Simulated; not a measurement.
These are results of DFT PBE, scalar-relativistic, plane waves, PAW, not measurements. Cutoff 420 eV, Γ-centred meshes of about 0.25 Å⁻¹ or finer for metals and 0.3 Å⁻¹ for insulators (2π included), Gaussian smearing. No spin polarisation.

All energies are static (0 K, no zero-point motion).

Compare these two cells of Ag₂PdS₂, each relaxed at this level.

A. Space group Immm (No. 71), orthorhombic, a = 3.404 Å, b = 6.844 Å, c = 7.844 Å. Ag has 6 S at 2.87–2.94 Å, 2 Pd at 2.95 Å and 1 Ag at 3.03 Å; around Pd lie 4 S at 2.39 Å and 4 Ag at 2.95 Å; S has 2 Pd at 2.39 Å and 6 Ag at 2.87–2.94 Å.

B. Space group Pnnm (No. 58), orthorhombic, a = 5.204 Å, b = 10.702 Å, c = 3.492 Å. Around Ag lie 3 S at 2.55–2.68 Å, 1 Pd at 2.84 Å, 1 Ag at 2.86 Å and 1 Pd at 3.09 Å; around Pd lie 4 S at 2.37 Å, 2 Ag at 2.84 Å and 2 Ag at 3.09 Å; around S lie 2 Pd at 2.37 Å and 3 Ag at 2.55–2.68 Å.

Problem. Which would you expect to be lower, and how large is the difference?

Solution. B is lower, by 81 meV/atom. A has space group Immm (No. 71), 18.3 Å³/atom and no gap on its mesh; B has space group Pnnm (No. 58), 19.4 Å³/atom and a gap of 0.31 eV. Counting S atoms around Ag and Pd (those within 1.25 times the shortest such distance or 1.15 times the sum of covalent radii), A has Ag 6, Pd 4 and B has Ag 3, Pd 4. The lower one is the more open, so pressure narrows the difference. Both come from trial cells of a structure search.

Kohn–Sham gaps at this level usually fall short of measured ones. Trial moments fell under 0.15 μB along the way in Immm; another start might hold them. Small gaps are read on the mesh alone, and bands can cross between its points. With atoms moved at random, B came back. A had no clear such test and can be a saddle point.

Wall times, where recorded: PBE single point (2 runs, 5 atoms), 24 to 28 s each; PBE cell relaxation (2 runs, 5 to 10 atoms), 2.4 min each. They ran on one thread of Intel Xeon Platinum 8488C (Sapphire Rapids). Launch command: `dft run input.yaml --threads 1 --pin off --max-ram 2560MiB --backend cpu --events-out ev --progress --plain --runs-dir out`. This isn't a like-for-like benchmark. The hosts were shared with other jobs. The program was a development build.
